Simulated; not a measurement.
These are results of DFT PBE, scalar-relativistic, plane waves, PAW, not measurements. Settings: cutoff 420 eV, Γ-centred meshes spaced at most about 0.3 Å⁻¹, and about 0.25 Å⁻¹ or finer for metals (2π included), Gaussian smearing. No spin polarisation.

All energies are static (0 K, no zero-point motion).

Compare these two cells of Rb3Sr3Pb2, each relaxed at this level.

A.

```
Rb Sr Pb
1.0
     4.88060    0.00000    0.00000
     0.00000    5.85976    0.00000
     0.00000    0.00000   12.82401
Rb Sr Pb
3 3 2
Direct
  0.50000 0.00000 0.00000
  0.00000 0.50000 0.50000
  0.00000 0.50000 0.00000
  0.50000 0.50000 0.25853
  0.50000 0.50000 0.74147
  0.50000 0.00000 0.50000
  0.00000 0.00000 0.27427
  0.00000 0.00000 0.72572
```

B.

```
Rb Sr Pb
1.0
     9.07269    0.00000    0.00000
    -4.53635    7.85718    0.00000
     0.00000    0.00000    6.38873
Rb Sr Pb
3 3 2
Direct
  0.40582 0.00000 0.50000
  0.59418 0.59418 0.50000
  0.00000 0.40582 0.50000
  0.72165 0.00000 0.00000
  0.27835 0.27835 0.00000
  0.00000 0.72165 0.00000
  0.33333 0.66667 0.00000
  0.66667 0.33333 0.00000
```

Question: Which is lower in energy, and by how much?

Answer: They are level within the accuracy (under 1 meV/atom apart). A has space group Pmmm (No. 47), 45.8 Å³/atom and no gap on its mesh; B has space group P-62m (No. 189), 56.9 Å³/atom and no gap. Counting all near atoms (those within 1.25 times the shortest distance at each site; a plus sign parts nearer from farther groups; a slash parts the counts of unlike sites), A has Rb 12/4+8/8+4, Sr 12/8+4, Pb 12 and B has Rb 14, Sr 2, Pb 3. In A, around Rb on its first site lie 4 Rb at 3.81 Å, 4 Pb at 4.28 Å, 4 Sr at 4.42 Å and 2 Rb at 4.88 Å; around Sr on a site of symmetry mm2 lie 4 Pb at 3.82 Å, 4 Rb at 3.94–4.12 Å, 2 Sr at 4.26 Å, 2 Rb at 4.42 Å and 2 Sr at 4.88 Å; Pb has 6 Sr at 3.79–3.82 Å, 4 Rb at 4.12–4.28 Å, 2 Rb at 4.58 Å and 2 Pb at 4.88 Å; 3 more sites not described. In B, Rb has 4 Pb at 4.22 Å, 2 Sr at 4.29 Å, 4 Sr at 4.57 Å and 4 Rb at 4.77 Å; around Sr lie 2 Pb at 3.30 Å, 2 Rb at 4.29 Å, 2 Sr at 4.37 Å and 4 Rb at 4.57 Å; Pb has 3 Sr at 3.30 Å and 6 Rb at 4.22 Å. Both come from invented guesses. The lowest form computed isn't among them: it has space group P-62m (No. 189), 53.0 Å³/atom and lies 39 meV/atom below the best shown.

The k mesh leaves some 4 meV/atom of noise in the energy of each metallic cell. Spin–orbit coupling, which can matter for Pb, is left out. Cells relaxed within their symmetry can be saddle points. Some types were kept out of the candidates beforehand, so the set may lack a known form.
